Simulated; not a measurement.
# Mg started on an In site in bixbyite In2O3, 80 atoms, charge 0

The calculation used DFT, HSE06, PAW, plane waves.

Command:

```sh
dft run in.yaml --threads 8 --pin off --max-ram 118750MiB --runs-dir r --events-out ev --progress --plain --backend cuda --devices 0, --max-vram 170GiB
```

The input less its lattice and atoms (starting moments on atoms near the defect: 1 μB in all):

```yaml
crystal:
  symmetry: { detect: false }
kpoints:
  mp_grid: { grid: [1, 1, 1], shift: [0.25, 0.25, 0.25] }
hamiltonian:
  xc: hse06
magnetization:
  spin_polarized: true
scf:
  occupations: { method: fermi_dirac, width: 0.01 }
relax:
  f_tol: 0.03
  max_steps: 80
  escape_saddle: false
  adjacent_minimum: "off"
output:
  forces: true
  eigenvalues: true
  populations: true
  eigenstates: { kpoints: [[0.25, 0.25, 0.25]], e_range: [-6.0, 6.0], localisation: true }
```

Start:

```xyz
80
Lattice="10.1614 0.0000 0.0000 0.0000 10.1614 0.0000 0.0000 0.0000 10.1614" Properties=species:S:1:pos:R:3 pbc="T T T"
In    2.5668    2.5671    2.5418
In    4.7380    0.0036    2.5405
In    0.3433    0.0025    7.6196
In    2.5667    4.7345    0.0224
In    7.6171    0.3532    0.0043
In    0.0029    2.5457    4.7318
In    0.0021    7.6230    0.3442
In    0.3488    5.0824    2.5388
In    2.5439    0.3443    5.0741
In    5.0942    2.5810    0.3720
In    7.6015    5.4169    0.0188
In    2.5446    9.8221    0.0020
In    5.0912    2.5552    5.4100
In    5.4242    0.0024    7.6191
In    9.8199    0.0027    2.5377
In    7.6045    2.5682    2.5514
In    7.6014    4.7496    5.0573
In    2.5681    5.4309    5.0526
In    0.0026    7.6209    5.4149
In    0.0031    2.5460    9.8219
In    2.5684    7.5989    2.5371
In    5.0955    7.5856    4.7046
In    2.5443    2.5450    7.6203
In    4.7335    5.0829    7.6195
In    7.6175    7.6203    7.6165
In    2.5443    7.6228    7.6171
In    7.6051    7.5991    2.5287
In    7.6181    2.5462    7.6213
In    9.8208    5.0849    7.6194
In    7.6184    9.8140    5.0735
In    5.0920    7.6120    9.8265
O     3.9676    1.5664    3.8827
O     6.1856    3.5372    3.8778
O     1.1180    1.5726    6.2779
O     3.9080    3.9956    1.5926
O     3.9089    6.1706    3.4843
O     6.2812    1.1246    1.5767
O     1.5733    3.8857    3.9645
O     3.5117    3.8859    6.1996
O     1.5725    6.2800    1.1122
O     1.1198    3.5125    1.2014
O     1.2048    1.1262    3.5054
O     3.5207    1.2071    1.1155
O     6.1839    6.6263    1.2008
O     3.9702    8.6005    1.1945
O     8.5891    8.9658    1.1177
O     6.6414    3.9021    1.1484
O     8.9655    1.1255    8.5931
O     6.6528    1.1958    6.2043
O     8.5907    1.2018    3.9587
O     3.8870    1.1253    6.6433
O     9.0388    3.5187    6.2751
O     9.0376    1.5793    1.2010
O     8.9729    3.9684    3.5155
O     8.9734    6.1992    1.5599
O     1.1182    8.5942    8.9611
O     1.2025    6.2001    6.6392
O     1.2024    3.9676    8.5985
O     1.1206    6.6534    3.8757
O     6.2824    9.0452    3.5013
O     1.2064    9.0401    1.5715
O     3.5204    8.9600    3.9614
O     1.5697    8.9676    6.1958
O     3.5117    6.2811    9.0386
O     3.9690    3.5132    8.9661
O     6.1943    1.5818    8.9743
O     1.5720    1.1993    9.0424
O     9.0379    6.6491    8.9629
O     8.9652    9.0417    6.6459
O     6.6539    8.9710    9.0350
O     6.1943    8.5857    6.2657
O     3.9687    6.6541    6.2725
O     9.0406    8.5902    3.8749
O     6.2813    6.1953    8.5870
O     6.2812    3.9711    6.6524
O     3.8865    9.0426    8.5941
O     8.5910    6.2777    6.1920
O     6.6445    6.2663    3.9299
O     8.5915    3.8908    9.0451
Mg    5.4236    5.0826    2.5422
```

Steps:

```json
{"step": "start", "energy less the first (eV)": "0.000", "largest force component (eV/Å)": "0.426"}
{"step": "1", "energy less the first (eV)": "-0.083", "largest force component (eV/Å)": "0.311"}
{"step": "2", "energy less the first (eV)": "-0.159", "largest force component (eV/Å)": "0.390"}
{"step": "3", "energy less the first (eV)": "-0.229", "largest force component (eV/Å)": "0.227"}
{"step": "4", "energy less the first (eV)": "-0.257", "largest force component (eV/Å)": "0.171"}
{"step": "5", "energy less the first (eV)": "-0.266", "largest force component (eV/Å)": "0.067"}
{"step": "6", "energy less the first (eV)": "-0.270", "largest force component (eV/Å)": "0.030"}
```

End:

```
In O Mg
1.0
    10.16144    0.00000    0.00000
     0.00000   10.16144    0.00000
     0.00000    0.00000   10.16144
In O Mg
31 48 1
Direct
  0.25179 0.25146 0.25023
  0.46712 0.00108 0.25000
  0.03441 0.00058 0.74960
  0.25231 0.46550 0.00256
  0.74922 0.03570 0.00120
  0.00065 0.25061 0.46586
  0.00091 0.75127 0.03381
  0.03456 0.50016 0.24954
  0.25082 0.03375 0.49907
  0.49763 0.25437 0.03570
  0.75502 0.53423 0.99507
  0.25084 0.96565 0.99954
  0.50083 0.25113 0.53270
  0.53417 0.00116 0.74983
  0.96628 0.00085 0.24973
  0.74906 0.25421 0.25387
  0.74765 0.46766 0.49846
  0.25238 0.53435 0.49745
  0.00100 0.74991 0.53346
  0.00113 0.24979 0.96621
  0.25326 0.74697 0.24993
  0.50100 0.74694 0.46314
  0.25027 0.25056 0.74928
  0.46589 0.49989 0.74919
  0.75056 0.75131 0.74827
  0.24997 0.74976 0.74834
  0.75298 0.74564 0.25487
  0.75025 0.24993 0.74954
  0.96796 0.49924 0.74748
  0.75000 0.96658 0.49939
  0.49816 0.74857 0.96142
  0.39019 0.15386 0.38240
  0.60938 0.34707 0.38247
  0.11054 0.15443 0.61734
  0.38335 0.38917 0.15664
  0.38307 0.60808 0.34556
  0.61752 0.11921 0.15543
  0.15425 0.38236 0.38999
  0.34587 0.38248 0.60953
  0.15431 0.61784 0.10940
  0.10962 0.34554 0.11783
  0.11802 0.11063 0.34482
  0.34645 0.11514 0.11015
  0.60048 0.64028 0.12116
  0.39567 0.84240 0.11709
  0.84351 0.88184 0.11156
  0.65138 0.39752 0.11167
  0.88257 0.11010 0.84630
  0.65490 0.11775 0.61080
  0.84577 0.11829 0.39001
  0.38293 0.11075 0.65405
  0.88943 0.34586 0.61680
  0.88783 0.15665 0.11842
  0.88298 0.39147 0.34530
  0.88170 0.61117 0.15221
  0.11073 0.84575 0.88174
  0.11881 0.60996 0.65262
  0.11829 0.39000 0.84578
  0.10917 0.65458 0.38085
  0.61940 0.88985 0.34165
  0.11936 0.88959 0.15408
  0.34695 0.88242 0.38822
  0.15486 0.88263 0.60946
  0.34500 0.61721 0.88860
  0.38991 0.34625 0.88167
  0.61002 0.15618 0.88439
  0.15513 0.11762 0.88968
  0.89143 0.65536 0.88072
  0.88285 0.89053 0.65404
  0.65408 0.88240 0.89080
  0.61027 0.84624 0.61598
  0.39142 0.65501 0.61829
  0.89111 0.84634 0.38277
  0.61877 0.61156 0.84617
  0.61810 0.39056 0.65571
  0.38213 0.89008 0.84452
  0.84606 0.61800 0.60984
  0.65397 0.61776 0.38832
  0.84684 0.38170 0.88890
  0.52654 0.49580 0.25905
```

Self-consistency was reached.

Time: 2.8 min of wall time on one NVIDIA GB200 with 8 processor threads, on a host shared with other runs; peak host memory 4.4 GiB.

(1) How much energy did the relaxation gain, and which atom moved most?

The moment started at 1 μB and ended at 1.0 μB; no other spin state is shown. The one k point has no symmetry partners, which can distort the end along one axis.

Results:

(1) 0.27 eV in 6 steps, from a start with small random displacements; atom 44 (O) moved 0.15 Å, the median atom 0.01 Å (drift of the whole cell removed).
